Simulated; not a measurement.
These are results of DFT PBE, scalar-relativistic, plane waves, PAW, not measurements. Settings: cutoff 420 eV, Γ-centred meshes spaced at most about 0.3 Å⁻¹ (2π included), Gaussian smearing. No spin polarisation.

All energies are static (0 K, no zero-point motion).

Two forms of TePb4Se3 were relaxed alike.

A.

```
Te Pb Se
1.0
     4.46928    0.00000    0.00000
     0.00000    4.46928    0.00000
     0.00000    0.00000   12.61040
Te Pb Se
1 4 3
Direct
  0.00000 0.00000 0.00000
  0.00000 0.00000 0.74250
  0.50000 0.50000 0.00000
  0.00000 0.00000 0.25750
  0.50000 0.50000 0.50000
  0.50000 0.50000 0.25227
  0.00000 0.00000 0.50000
  0.50000 0.50000 0.74773
```

B.

```
Te Pb Se
1.0
    -3.16071    3.16071    6.30372
     3.16071   -3.16071    6.30372
     3.16071    3.16071   -6.30372
Te Pb Se
1 4 3
Direct
  0.50000 0.50000 0.00000
  0.00000 0.50000 0.50000
  0.75836 0.75836 0.00000
  0.50000 0.00000 0.50000
  0.24164 0.24164 0.00000
  0.75000 0.25000 0.50000
  0.25000 0.75000 0.50000
  0.00000 0.00000 0.00000
```

Problem. Which arrangement of the elements on these sites is preferred, and by what margin?

Solution. They are level within the accuracy (under 1 meV/atom apart). The two share one framework of sites and differ in which element sits where. A has Te and Se ordered on rock salt sites, space group P4/mmm (No. 123), 31.5 Å³/atom and a gap of 0.26 eV on its mesh; B has Te and Se ordered on rock salt sites, space group I4/mmm (No. 139), 31.5 Å³/atom and a gap of 0.28 eV. Counting Se or Te atoms around Pb (for each partner element, those within 1.25 times its shortest distance or 1.15 times the sum of covalent radii, where it is the nearest in units of that sum or under 1.3), A and B both have Pb 6. In A, Te has 6 Pb at 3.16–3.25 Å; around Pb on a site of symmetry 4mm lie 5 Se at 3.06–3.16 Å and 1 Te at 3.25 Å; Se on a site of symmetry 4mm has 6 Pb at 3.12–3.18 Å; 3 more sites not described. In B, Te is surrounded by 6 Pb at 3.16–3.26 Å; Pb on a site of symmetry mmm is surrounded by 4 Se at 3.15–3.16 Å and 2 Te at 3.16 Å; Se on a site of symmetry -4m2 has 6 Pb at 3.15–3.16 Å; 2 more sites not described. Both come from invented guesses.

These runs have no spin–orbit coupling, which can matter for Pb and Te. Kohn–Sham gaps at this level usually fall short of measured ones. The missing spin–orbit coupling can work the other way here. Cells relaxed within their symmetry can be saddle points.
